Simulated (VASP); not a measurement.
# Hf: self-consistent run

Hf, P1 (no. 1), 24 atoms in the cell. PBE; PAW potentials Hf_pv (PBE set).

What the run is for: forces in a large cell; Cell repeated: 2 × 2 × 2.

## Input

INCAR:
```
SYSTEM = Hf
GGA      = PE             ! functional
ISMEAR   = 1              ! smearing method
SIGMA    = 0.1            ! smearing width, eV
LWAVE    = .FALSE.        ! write WAVECAR
LCHARG   = .FALSE.        ! write CHGCAR
ISIF     = 2              ! what is computed and relaxed
ISYM     = 0            
PREC     = Accurate       ! precision mode
LASPH    = .TRUE.         ! aspherical terms in the spheres
LREAL    = .FALSE.        ! projectors in reciprocal space
ALGO     = Normal         ! electronic algorithm
EDIFF    = 1E-6           ! SCF threshold, eV
NELM     = 120            ! most SCF steps
GGA_COMPAT= .FALSE.      
ENCUT    = 350            ! plane-wave cutoff, eV
NSIM     = 4             
```

KPOINTS:
```
k-points
0
Gamma
  2 2 3
```

POSCAR:
```
Hf
1.0
    9.9246590880      0.0000000000      0.0000000000
   -4.9623295440      8.5950068940      0.0000000000
    0.0000000000      0.0000000000      6.1724645000
Hf
24
Direct
    0.0000690000     -0.0022890000     -0.0026570000
   -0.0017750000     -0.0022340000      0.4936820000
   -0.0032750000      0.4947370000      0.0022290000
   -0.0003530000      0.4972310000      0.5028900000
    0.5022970000      0.0047870000      0.0000760000
    0.5022710000      0.0019300000      0.4922270000
    0.5004840000      0.5005080000      0.0009860000
    0.4944930000      0.4975500000      0.4980370000
    0.1681090000      0.3316480000      0.2486230000
    0.1614630000      0.3327020000      0.7418980000
    0.1663180000      0.8303890000      0.2534320000
    0.1676480000      0.8336670000      0.7511220000
    0.6705600000      0.3365470000      0.2453540000
    0.6679620000      0.3334850000      0.7530450000
    0.6673130000      0.8364730000      0.2473660000
    0.6660060000      0.8304900000      0.7600650000
    0.3320790000      0.1622170000      0.2540600000
    0.3316720000      0.1629270000      0.7503180000
    0.3280030000      0.6643480000      0.2512180000
    0.3337010000      0.6648860000      0.7464630000
    0.8359940000      0.1688000000      0.2461250000
    0.8333910000      0.1670180000      0.7484350000
    0.8374230000      0.6691510000      0.2598810000
    0.8383300000      0.6659490000      0.7515340000
```

Commands:
```
cat potpaw_PBE.64/Hf_pv/POTCAR > POTCAR
mpirun -np 8 vasp_std > vasp.out
```

## Result

- Pressure (GPa): 0.94
- Gap on the mesh (eV): 0.000
- Fermi level (eV): 4.798

The largest force is 0.638 eV/A.

Limits: Only the k mesh 2 × 2 × 3 was run, so its error is untested.

VASP 6.6.1 took 90 s on 8 cores (AMD EPYC 9R14 (Zen 4)), a shared host.
